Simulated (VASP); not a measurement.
# Settings for KI: relaxation of the cell

KI, Fm-3m (no. 225), 2 atoms in the cell. RevPBE; PAW potentials I, K_sv (PBE set). VASP 6.6.1. The cell is changed on purpose: volume scaled by 1.03.

Wanted: cell volume within 1 %; lattice lengths within 0.4 %; shortest distances from each atom, periodic images included within 0.02 Å.

What the run is for: cell.

Caution: several EDIFFG values stop at the same step here, so the series hardly tests them.

The series start from Plane-wave cutoff (eV): 390; k-point mesh: 5 × 5 × 5; Relaxation passes: 2; Ionic threshold (EDIFFG): -0.005; Electronic threshold (eV): 1e-6; Precision mode (PREC): Accurate; Relaxation algorithm: IBRION=2 POTIM=0.5. Each series keeps the choices made before it, and each single choice may use up half of a tolerance. Times cover all steps of a run.

## Plane-wave cutoff (eV)

| Plane-wave cutoff (eV) | Cell volume (Å³) | Lattice lengths, largest deviation against the largest value | Shortest distances from each atom, periodic images included, largest deviation (Å) | Time (s) |
|---|---|---|---|---|
| 260 | 100.2 | 0.34 % | 0.012 | 51 |
| 300 | 99.85 | 0.45 % | 0.017 | 43 |
| 340 | 100.6 | 0.2 % | 0.007 | 53 |
| 390 | 101.3 | 0.018 % | 0.001 | 61 |
| 460 | 101.2 | 0.019 % | 0.001 | 64 |
| 550 | 101.1 | 0.05 % | 0.002 | 76 |
| 690 (reference) | 101.2 | 0 % | 0.000 | 124 |

Chosen: 390, the loosest value from which every tighter one stays within half of the tolerance.

## k-point mesh

| k-point mesh | Cell volume (Å³) | Lattice lengths, largest deviation against the largest value | Shortest distances from each atom, periodic images included, largest deviation (Å) | Time (s) |
|---|---|---|---|---|
| 3 × 3 × 3 | 101.3 | 0.011 % | 0.000 | 37 |
| 4 × 4 × 4 | 101 | 0.095 % | 0.004 | 51 |
| 5 × 5 × 5 | 101.3 | 0.0025 % | 0.000 | 61 |
| 6 × 6 × 6 | 101.3 | 0.0017 % | 0.000 | 92 |
| 7 × 7 × 7 (reference) | 101.3 | 0 % | 0.000 | 159 |

Chosen: 3 × 3 × 3.

## Relaxation passes

| Relaxation passes | Cell volume (Å³) | Lattice lengths, largest deviation against the largest value | Shortest distances from each atom, periodic images included, largest deviation (Å) | Time (s) |
|---|---|---|---|---|
| 1 | 101.2 | 0.037 % | 0.001 | 28 |
| 2 | 101.3 | 0 % | 0.000 | 37 |
| 3 (reference) | 101.3 | 0 % | 0.000 | 47 |

Chosen: 1.

## Ionic threshold (EDIFFG)

| Ionic threshold (EDIFFG) | Cell volume (Å³) | Lattice lengths, largest deviation against the largest value | Shortest distances from each atom, periodic images included, largest deviation (Å) | Time (s) |
|---|---|---|---|---|
| -0.05 | 100.4 | 0.25 % | 0.009 | 23 |
| -0.02 | 101.2 | 0 % | 0.000 | 26 |
| -0.01 | 101.2 | 0 % | 0.000 | 26 |
| -0.005 | 101.2 | 0 % | 0.000 | 28 |
| -0.002 (reference) | 101.2 | 0 % | 0.000 | 26 |

Chosen: -0.02.

The chosen run and the next tighter one took the same steps, so the threshold itself isn't tested here.

## Electronic threshold (eV)

| Electronic threshold (eV) | Cell volume (Å³) | Lattice lengths, largest deviation against the largest value | Shortest distances from each atom, periodic images included, largest deviation (Å) | Time (s) |
|---|---|---|---|---|
| 0.0001 | 101.1 | 0.11 % | 0.004 | 30 |
| 1e-5 | 101.2 | 0.077 % | 0.003 | 23 |
| 1e-6 | 101.2 | 0.085 % | 0.003 | 26 |
| 1e-7 (reference) | 101.4 | 0 % | 0.000 | 30 |

Chosen: 0.0001.

The chosen value ran slower here than the next tighter one.

## Precision mode (PREC)

| Precision mode (PREC) | Cell volume (Å³) | Lattice lengths, largest deviation against the largest value | Shortest distances from each atom, periodic images included, largest deviation (Å) | Time (s) |
|---|---|---|---|---|
| Normal | 101.1 | 0.00096 % | 0.000 | 22 |
| Accurate (reference) | 101.1 | 0 % | 0.000 | 30 |

Chosen: Normal.

## Relaxation algorithm

| Relaxation algorithm | Cell volume (Å³) | Lattice lengths, largest deviation against the largest value | Shortest distances from each atom, periodic images included, largest deviation (Å) | Time (s) |
|---|---|---|---|---|
| IBRION=2 POTIM=0.5 | 101.1 | 0 % | 0.000 | 22 |
| IBRION=2 POTIM=0.2 | 100.5 | 0.19 % | 0.007 | 14 |
| IBRION=1 POTIM=0.5 | 101.2 | 0.015 % | 0.001 | 22 |
| IBRION=1 POTIM=0.2 | 100.6 | 0.16 % | 0.006 | 14 |

Chosen: IBRION=1 POTIM=0.2, the fastest of those that stay within half of the tolerance.

## All choices together

| Input | Cell volume (Å³) | Lattice lengths, largest deviation against the largest value | Shortest distances from each atom, periodic images included, largest deviation (Å) | Time (s) |
|---|---|---|---|---|
| the program's defaults (naive) | 100.8 | 0.14 % | 0.005 | 11 |
| chosen settings | 100.6 | 0.2 % | 0.007 | 14 |
| reference settings throughout | 101.3 | 0 % | 0.000 | 294 |

The tolerance is met.

Values of the reference run: Lattice lengths: 5.232, 5.232, 5.232 Å; Shortest distances from each atom, periodic images included: 3.699, 3.699, 3.699, 3.699, 3.699, 3.699, 3.699, 3.699 Å.

## The input

INCAR.step1:
```
ALGO     = Normal         # electronic algorithm
EDIFF    = 1E-4           # SCF threshold, eV
EDIFFG   = -0.02          # ionic threshold
EFERMI   = MIDGAP       
ENCUT    = 390            # plane-wave cutoff, eV
GGA      = RE             # functional
GGA_COMPAT= False        
IBRION   = 1              # ionic algorithm
ISIF     = 3              # what is computed and relaxed
ISMEAR   = 0              # smearing method
LASPH    = True           # aspherical terms in the spheres
LCHARG   = False          # write CHGCAR
LREAL    = False          # projectors in reciprocal space
LWAVE    = False          # write WAVECAR
NELM     = 120            # most SCF steps
NELMIN   = 4            
NSW      = 80             # ionic steps
POTIM    = 0.2            # step
PREC     = Normal         # precision mode
SIGMA    = 0.03           # smearing width, eV
```

INCAR.step2, as INCAR.step1 but for:
```
- EDIFFG = -0.02
- IBRION = 1
- ISIF = 3
- NELMIN = 4
- NSW = 80
- POTIM = 0.2
+ ISIF = 2
```

KPOINTS:
```
Automatic mesh
0
Gamma
  3 3 3
  0 0 0
```

POSCAR.step1:
```
KI
1.0
    0.0000000000      3.5677552452      3.5677552452
    3.5677552452      0.0000000000      3.5677552452
    3.5677552452      3.5677552452      0.0000000000
I K
1 1
Direct
    0.5000000000      0.5000000000      0.5000000000
    0.0000000000      0.0000000000      0.0000000000
```

Commands (each step's output is kept before the next begins):
```
cat potpaw_PBE.64/I/POTCAR potpaw_PBE.64/K_sv/POTCAR > POTCAR
cp INCAR.step1 INCAR
cp POSCAR.step1 POSCAR
mpirun -np 1 vasp_std > vasp.out
cp CONTCAR POSCAR
cp INCAR.step2 INCAR
mpirun -np 1 vasp_std > vasp.out
```

The naive input happens to agree within the tolerance here, in 11 s.

The chosen input took VASP 6.6.1 14 s on 1 core (Intel Xeon Platinum 8259CL @ 2.50GHz (Skylake/Cascade Lake)), a shared host.

## An input that fails: cutoff far too low, on coarse grids (PREC = Low)

It runs to its end, but against the unchanged starting input it is off by 15 % in the cell volume, 5.2 % in the lattice lengths, 0.194 Å in the shortest distances from each atom, periodic images included.

Changes against the starting input:
```
(all steps)
- PREC = Accurate
- NELM = 120
- ENCUT = 390
+ PREC = Low
+ NELM = 50
+ ENCUT = 180
```
